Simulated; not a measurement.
Sr2SeO, ordered on the rocksalt lattice (P4/mmm) with 4 atoms a cell at its r2SCAN geometry, run in a PAW code at 2 levels of theory. Note: simulated data, non-magnetic, for a generated structure that need not be the stable one.

The HSE06 input:
```yaml
crystal:
  lattice:
    - [4.1315931192, 0.0, 0.0]
    - [0.0, 4.1315931192, 0.0]
    - [0.0, 0.0, 5.850743502]
  atoms:
    - { symbol: O, position: [0.0, 0.0, 0.0] }
    - { symbol: Sr, position: [0.0, 0.0, 0.5] }
    - { symbol: Se, position: [0.5, 0.5, 0.5] }
    - { symbol: Sr, position: [0.5, 0.5, 0.0] }
kpoints:
  mp_grid: { grid: [4, 4, 4] }
  band_path:
    path:
      - [0.0, 0.0, 0.0]
      - [0.0, 0.5, 0.0]
      - [0.5, 0.5, 0.0]
      - [0.0, 0.0, 0.5]
      - [0.0, 0.5, 0.5]
      - [0.5, 0.5, 0.5]
    npoints: 1
hamiltonian:
  xc: hse06
scf:
  occupations: { method: fixed }
  n_extra_bands: 5
output:
  forces: true
  stress: true
  eigenvalues: true
```

Main results, then, where recorded, the levels near the gap in eV from the Fermi energy (columns number the bands from 0), one row a point of the path (Γ, X, M, Z, R, A):
```
Crystal: 4 atoms, lattice volume = 99.873 Å³
Symmetry: 16 space group operations
Space group: P4/mmm (ITA 123)
```
```
Basis set: ecut = 420 eV, 1923 PW (Γ)
k-points: 18 of 64
SCF 1 stopped early in 4 iterations: F = -13130.701642 eV  dr2 = 3.58e-5
Exchange kernel: α = 0.2500, screened, ω = 0.2079 Å⁻¹, Wigner–Seitz truncation, v(0) = 1040.5358 eV·Å³, q-mesh 4×4×4
SCF 2 stopped early in 7 iterations: F = -13137.246130 eV  dr2 = 9.07e-7
hybrid outer 1: dexx = +1.252e-2 eV, tail = 3.31e-5 eV
SCF 3 converged in 4 iterations: F = -13137.246223 eV  dr2 = 1.15e-9
hybrid outer 2: dexx = +3.332e-7 eV, tail = 1.58e-8 eV, Δε = 1.91e-3 eV
Free energy (F): -13137.246223 eV
Fermi energy:    6.028652 eV
--- Stress (GPa, compression-positive) ---
       -0.124390       0.000000       0.000000
        0.000000      -0.124390       0.000000
        0.000000       0.000000      -0.127201
  P = ⅓ Tr σ = -0.1253 GPa (-1.253 kbar)
```
```tsv
band_16	band_17	band_18	band_19	band_20	band_21	band_22	band_23
-0.514	-0.514	-0.001	0.000	0.000	3.117	3.760	5.698
-1.614	-1.309	-1.219	-0.557	-0.491	5.288	6.302	6.705
-1.629	-0.752	-0.312	-0.312	-0.214	3.394	3.394	6.410
-0.950	-0.558	-0.558	-0.156	-0.156	3.431	5.234	5.263
-2.710	-1.711	-0.926	-0.739	-0.607	5.905	6.728	6.937
-1.656	-1.656	-0.730	-0.632	-0.632	5.107	5.107	6.827
```

The HSE06 gap is direct at Γ: 3.12 eV.

Task: Another run on the same cell gave
```
Basis set: ecut = 420 eV, 1923 PW (Γ)
k-points: 18 of 64
SCF 1 stopped early in 4 iterations: F = -13130.701598 eV  dr2 = 3.08e-5
SCF 2 stopped early in 7 iterations: F = -13136.898085 eV  dr2 = 1.82e-6
hybrid outer 1: dexx = +1.795e-2 eV, tail = 3.82e-5 eV
SCF 3 converged in 4 iterations: F = -13136.898236 eV  dr2 = 3.02e-9
hybrid outer 2: dexx = +6.915e-7 eV, tail = 2.81e-8 eV, Δε = 1.40e-3 eV
Free energy (F): -13136.898236 eV
Fermi energy:    5.648060 eV
--- Stress (GPa, compression-positive) ---
       -0.159074       0.000000       0.000000
        0.000000      -0.159074       0.000000
        0.000000       0.000000      -0.167429
  P = ⅓ Tr σ = -0.1619 GPa (-1.619 kbar)
```
```tsv
band_16	band_17	band_18	band_19	band_20	band_21	band_22	band_23
-0.507	-0.507	-0.003	-0.003	0.000	3.835	4.447	6.445
-1.623	-1.315	-1.265	-0.586	-0.519	6.027	7.036	7.436
-1.648	-0.738	-0.327	-0.327	-0.232	4.109	4.109	7.142
-0.990	-0.544	-0.544	-0.173	-0.173	4.156	5.953	5.992
-2.749	-1.723	-0.957	-0.770	-0.638	6.619	7.483	7.654
-1.671	-1.671	-0.763	-0.666	-0.666	5.846	5.846	7.573
```
Which level of theory gave it?

Result: It is PBE0, judged by the exchange loop and the size of the gap (a near hybrid could fit too), on 4×4×4; the blocks that differ from the first input, but for the band path:
```yaml
hamiltonian:
  xc: pbe0
```
The PBE0 gap is direct at Γ: 3.84 eV. The mean stress, -0.2 GPa, is small, and the program warns that its thresholds are loose for a hybrid's stress.

Totals of different functionals can't be compared.

The runs are scalar-relativistic, without spin-orbit coupling.

The meshes of the hybrids are coarse, so their gaps aren't converged to the digits shown.

Wall time of the runs with 4 atoms in the input: PBE band structure, 4.5 s; PBE relaxation, 12 s; r2SCAN relaxation, 19 s; PBE0 single point, 56 s; HSE06 single point, 58 s. They ran on 2 threads (processor not recorded). This isn't a like-for-like benchmark. The program was a development build.
